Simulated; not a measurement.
# LiBr: further runs on the relaxed cell

One table from this session's results is given with a row withheld; the runs are named, their logs left out.

Method: DFT PBE, scalar-relativistic, plane waves, PAW.

1 further run of the same task is left out (set aside as unsound or not needed).

## The starting structure

Symmetry: Fm-3m, No. 225, cubic system. The conventional cell has a = 5.511 Å, b = 5.511 Å, c = 5.511 Å, α = 90.00°, β = 90.00°, γ = 90.00°. Li (site symmetry m-3m) has 6 Br at 2.76 Å as nearest neighbours. Around Br (site symmetry m-3m) lie 6 Li at 2.76 Å.

Coordinates:

```
Li Br
1.0
     0.00000    2.75540    2.75540
     2.75540    0.00000    2.75540
     2.75540    2.75540    0.00000
Li Br
1 1
Direct
  0.00000 0.00000 0.00000
  0.50000 0.50000 0.50000
```

This cell was relaxed beforehand with the same method: volume 20.92 Å³/atom, gap on the mesh 4.92 eV.

The first run:

The input, input.yaml:

```yaml
crystal:
  lattice:
    - [0.0, 2.7554039787, 2.7554039787]
    - [2.7554039787, 0.0, 2.7554039787]
    - [2.7554039787, 2.7554039787, 0.0]
  atoms:
    - { symbol: Li, position: [0.0, 0.0, 0.0] }
    - { symbol: Br, position: [0.5, 0.5, 0.5] }
basis:
  ecutwfc: 420
kpoints:
  mp_grid: { grid: [8, 8, 8] }
  band_path:
    path:
      - [[0.0, 0.0, 0.0], [0.5, 0.0, 0.5], [0.625, 0.25, 0.625]]
      - [[0.375, 0.375, 0.75], [0.0, 0.0, 0.0], [0.5, 0.5, 0.5], [0.5, 0.25, 0.75], [0.5, 0.0, 0.5]]
    npoints: 14
hamiltonian:
  xc: pbe
scf:
  occupations: { method: gaussian, width: 0.02 }
  n_extra_bands: 6
output:
  forces: true
  stress: true
  eigenvalues: true
  populations: true
  dos: { projected: true, de: 0.02, nscf_kmesh: { grid: [12, 12, 12] } }
  bader: true
  write_density: true
  write_potential: true
  elf: true
  volumetric_format: npy
```

Run with:

```
> dft run input.yaml --threads 1 --pin off --max-ram 2560MiB --backend cpu --events-out ev --progress --plain --runs-dir out
```

Among the steps run: Bands, states and charges; Relaxing with PBEsol; The cell under LDA; Relaxing with PBE+D3(BJ).

One of the session's tables, all rows but one given; the rest of the session is left out.

```
functional  a (Å)  b (Å)  c (Å)  volume (Å³/atom)  gap on the mesh (eV)
       PBE  3.897  3.897  3.897             20.92                  4.92
    PBEsol  3.827  3.827  3.827             19.82                  4.98
       LDA  3.755  3.755  3.755             18.72                  5.15
PBE+D3(BJ)      ?      ?      ?                 ?                     ?
```

**Question.** Estimate the row for PBE+D3(BJ).

**Answer.** a (Å): 3.804; b (Å): 3.804; c (Å): 3.804; volume (Å³/atom): 19.46; gap on the mesh (eV): 5.25. In the column «a (Å)» it lies between LDA (3.755) and PBEsol (3.827).

Cost: 8 of the runs behind this (inputs of 2 atoms) took 3.1 to 9.1 s of wall time each (median 5.8 s), on one thread of Arm Neoverse V1 or Arm Neoverse V2 (where recorded). Of these: PBEsol cell relaxation, 3.1 s; PBE cell relaxation, 3.3 s; LDA cell relaxation, 3.9 s; PBE+D3(BJ) cell relaxation, 4.8 s; PBE single point with spin-orbit coupling, 8.5 s; PBE single point, 9.1 s. The times give a sense of scale, and aren't a controlled comparison. Some hosts were shared with other jobs. The program was a development build.
